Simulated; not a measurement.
**Trial structures of Ta₅Ti₃: starts and ends**

The calculation used DFT PBE, scalar-relativistic, plane waves, PAW. All cells share a 420 eV cutoff and Γ-centred k meshes spaced about 0.3 Å⁻¹ or finer (0.25 for metals, 2π included). No spin polarisation in the final relaxations.

Each guess was relaxed in cell and atoms at zero pressure, within the symmetry of its start. These are static total energies at zero pressure. Coordination counts all near atoms (those within 1.25 times the shortest distance at each site; a plus sign parts nearer from farther groups).

```csv
guess,made from,start group,V start (Å³/atom),end group,V end (Å³/atom),coordination at the end,gap on mesh (eV),E over the lowest end (meV/atom)
1,Ti3Pd5 type,P4/mmm,16.7,P4/mmm,17.8,"Ta 8+6, Ti 8+6",0,34
2,a cell proposed by chemical analogy,Im-3m,17.7,Im-3m,17.8,"Ta 8+6, Ti 8+6",0,27
3,a cell proposed by chemical analogy,P4/mmm,17.7,?,?,?,?,?
4,a cell proposed by chemical analogy,Cmmm,17.7,Cmmm,17.9,"Ta 8+6, Ti 8+6",0,0
5,Ti3Al5 type,P4/mmm,16.5,P4/mmm,18.1,"Ta 12, Ti 12",0,82
```

Guess 3 as it starts:

```yaml
crystal:
  lattice:
    - [3.28000, 0.00000, 0.00000]
    - [0.00000, 3.28000, 0.00000]
    - [0.00000, 0.00000, 13.13000]
  atoms:
    - { symbol: Ti, position: [0.50000, 0.50000, 0.62500] }
    - { symbol: Ti, position: [0.50000, 0.50000, 0.37500] }
    - { symbol: Ti, position: [0.00000, 0.00000, 0.50000] }
    - { symbol: Ta, position: [0.00000, 0.00000, 0.75000] }
    - { symbol: Ta, position: [0.00000, 0.00000, 0.25000] }
    - { symbol: Ta, position: [0.00000, 0.00000, 0.00000] }
    - { symbol: Ta, position: [0.50000, 0.50000, 0.87500] }
    - { symbol: Ta, position: [0.50000, 0.50000, 0.12500] }
```

Problem. Fill in the missing row: what does this guess relax into, and where does it rank?

Solution. It ends in Ti and Ta ordered on bcc sites, space group P4/mmm (No. 123), with a = 3.305 Å, c = 13.125 Å, 17.9 Å³/atom and no gap; its coordination is Ta 8+6, Ti 8+6. It lies 4 meV/atom over the lowest end, within the noise of guess 4 and below guess 2. Counting all near atoms, this end and the lowest (guess 4) both have Ta 8+6, Ti 8+6.

```
Ti Ta
1.0
     3.30479    0.00000    0.00000
     0.00000    3.30479    0.00000
     0.00000    0.00000   13.12472
Ti Ta
3 5
Direct
  0.50000 0.50000 0.62423
  0.50000 0.50000 0.37577
  0.00000 0.00000 0.50000
  0.00000 0.00000 0.74663
  0.00000 0.00000 0.25337
  0.00000 0.00000 0.00000
  0.50000 0.50000 0.87202
  0.50000 0.50000 0.12798
```

The zero of energy is the elements' standard structures at the same level; no fitted shifts are applied.

Problem. Is the lowest end bound against the elements?

Solution. No: its formation energy is +0.05 eV/atom. It can't be a ground state, since the elements alone are lower.

For metals, differences of a few meV/atom aren't resolved. Spin–orbit coupling, which can matter for Ta, is left out. Cells relaxed within their symmetry can be saddle points; a later kick test found a lower structure for Ta5Ti3 Cmmm. A lower structure may well exist outside this small set. Some structure types and database cells were kept out of the candidates from the start, so a known form may be missing.

Timing: 10 of the runs behind this (PBE cell relaxation; inputs of 8 atoms) took 9.9 s to 3.6 min of wall time each (median 54 s), on one thread of Intel Xeon Platinum 8259CL (Skylake/Cascade Lake). Launch command: `dft run input.yaml --threads 1 --pin off --max-ram 2560MiB --backend cpu --events-out ev --progress --plain --runs-dir out`. The hosts were shared with other jobs. The program was a development build.
